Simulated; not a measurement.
Trial structure of GaP, not yet relaxed:

```cif
data_structure
_symmetry_space_group_name_H-M 'P 1'
_symmetry_Int_Tables_number 1
_cell_length_a 6.0814
_cell_length_b 6.0814
_cell_length_c 3.2698
_cell_angle_alpha 90.000
_cell_angle_beta 90.000
_cell_angle_gamma 90.000
_cell_volume 120.93
loop_
_atom_site_label
_atom_site_type_symbol
_atom_site_fract_x
_atom_site_fract_y
_atom_site_fract_z
_atom_site_occupancy
Ga1 Ga 0.09788 0.09788 0.50000 1
Ga2 Ga 0.40212 0.59788 0.25000 1
Ga3 Ga 0.90212 0.90212 0.00000 1
Ga4 Ga 0.59788 0.40212 0.75000 1
P1 P 0.71587 0.71587 0.50000 1
P2 P 0.28413 0.28413 0.00000 1
P3 P 0.21587 0.78413 0.75000 1
P4 P 0.78413 0.21587 0.25000 1
```

The calculation used an electronic-structure code, DFT PBE, scalar-relativistic, plane waves, PAW. Plane waves to 420 eV, a k mesh through Γ of 4×4×6 on the computed 8-atom cell and Gaussian smearing (0.10 eV); no spin polarisation.

Formation energies are uncorrected and refer to the elements' standard structures at the same level. The references include black phosphorus.

Question: What does a single point on this coarse mesh give?

Answer: The pressure is 43.9 GPa (the mean over three directions, positive in compression), the largest force is 4.33 eV/Å, and the energy is +0.88 eV/atom against the elements. The shortest distance is 2.20 Å.

Question: Is it a good guess?

Answer: A poor one: relaxing gains about 1.0 eV/atom in 14 ionic steps and ends at −0.153 eV/atom on the finer mesh. The symmetry stays P4_32_12 (No. 96). The volume per atom grows by 35.8 %, from 15.1 to 20.5 Å³. The shortest distance goes from 2.20 Å (Ga–P) to 2.39 Å (Ga–P). Conventional cell: a = 6.633 Å, c = 3.733 Å. Ga has 4 P at 2.39–2.45 Å; around P lie 4 Ga at 2.39–2.45 Å.

The last run used a 4×4×8 mesh (in the run's order of axes) for its 8-atom cell and Gaussian smearing of 0.02 eV. The reference form of P is held partly by dispersion forces, which this level lacks. The relaxation can't lower the symmetry of the start, and the grade says only how near the guess is to its own end. A later test with randomly moved atoms came back to the same energy, though modes that don't fit the test's cell weren't probed. Another cell of GaP relaxed alike, in Pnma, lies 118 meV/atom lower, so this cell isn't the stable form at this level.

Wall time of the runs with 8 atoms in the input, where recorded: PBE single point, 7.9 s; PBE cell relaxation (3 runs), 56 s to 3.2 min each. They ran on one thread of Arm Neoverse V2 or Intel Xeon Platinum 8375C (Ice Lake). Launch command: `dft run input.yaml --threads 1 --pin off --max-ram 2560MiB --backend cpu --events-out ev --progress --plain --runs-dir out`. The times give a sense of scale, and aren't a controlled comparison. The hosts were shared, so the times are rough. The program was a development build.
